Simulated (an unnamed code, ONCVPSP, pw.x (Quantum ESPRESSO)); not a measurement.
**W: does the ONCV potential hold in the solid?**

| Property | Result |
| --- | --- |
| Element | tungsten |
| Generator | ONCVPSP 4.0.1.1 (patched build) |
| Type | optimised norm-conserving Vanderbilt (ONCV) |
| Functional | PBE |
| Relativity | scalar-relativistic |
| Frozen core | [Kr] 4d10 4f14 |
| Valence charge | 14 |
| Reference configuration | 5s2 5p6 5d4 6s2 |
| Partial waves | 5s+6s: rc 1.70 bohr, ncon 4, nbas 7, qcut 6.4 1/bohr, 2 projectors; 5p: rc 1.80 bohr, ncon 4, nbas 9, qcut 6.1 1/bohr, 2 projectors, debl 0.8 Ha; 5d: rc 1.70 bohr, ncon 4, nbas 9, qcut 8.7 1/bohr, local |
| Local potential | the d channel |
| Core correction | Teter function, parameters optimised by the program |

In the p channel the program set the typed energies aside and used -1.588, 0.250 Ha.

Atomic tests: cutoffs needed: 17 Ha and 20 Ha (the cutoffs (Ha) at which the residual kinetic energy of the hardest occupied pseudo-wave falls to 1 and 0.1 mHa per electron); ghost test: no bound ghost flagged; no localised positive-energy state flagged; largest excitation error: -6.6 meV (all-electron minus pseudo) for 5s2 5p6 5d4 6s0, out of 4 test configurations.

Crystal test: bcc W in pw.x 7.5, no spin, 14³ k-points, Fermi–Dirac smearing 0.01 Ry, cutoffs 50/200 Ry. The reference is all-electron LAPW (unnamed code) with the same functional, mesh and smearing; V0 and B0 come from Birch–Murnaghan fits to the pressures at five volumes. Errors are pseudo minus all-electron; Δ is the rms difference of the E(V) curves that follow from these fits, minima aligned, over ±6 % about the mean V0. Mesh and smearing are coarse, so the numbers serve the comparison and aren't converged zero-temperature values; the lattice is a test structure that the element need not adopt.

All-electron: a0 = 3.184 Å (V0 = 16.15 Å³/atom), B0 = 300.6 GPa.

Question: How far does the potential miss the all-electron equation of state?

Answer: mean pressure error (GPa): -2.61; a0 (Å): 3.175; a0 error (%): -0.29; B0 error (%): +0.3; Δ (meV/atom): 9.2.

```json
{"V (Å³/atom)": "15.323", "P all-electron (GPa)": "17.51", "P pseudo (GPa)": "14.37"}
{"V (Å³/atom)": "15.727", "P all-electron (GPa)": "8.35", "P pseudo (GPa)": "5.51"}
{"V (Å³/atom)": "16.130", "P all-electron (GPa)": "0.30", "P pseudo (GPa)": "-2.28"}
{"V (Å³/atom)": "16.533", "P all-electron (GPa)": "-6.79", "P pseudo (GPa)": "-9.14"}
{"V (Å³/atom)": "16.936", "P all-electron (GPa)": "-13.02", "P pseudo (GPa)": "-15.17"}
```

Question: At the middle volume, how do free energy and pressure move when the wave cutoff is lowered (ecutrho kept at four times it)?

Answer:

| cutoff (Ry) | shift of F (meV/atom) | shift of P (GPa) |
| --- | --- | --- |
| 22 | +2208.1 | -78.52 |
| 30 | +265.4 | -15.24 |
| 40 | +6.0 | -0.61 |

The run at the middle volume (104 k-points, 8 iterations) took about 19 s on one core of a shared host (Neoverse-N1, 64 threads, 124 GiB, load 54).
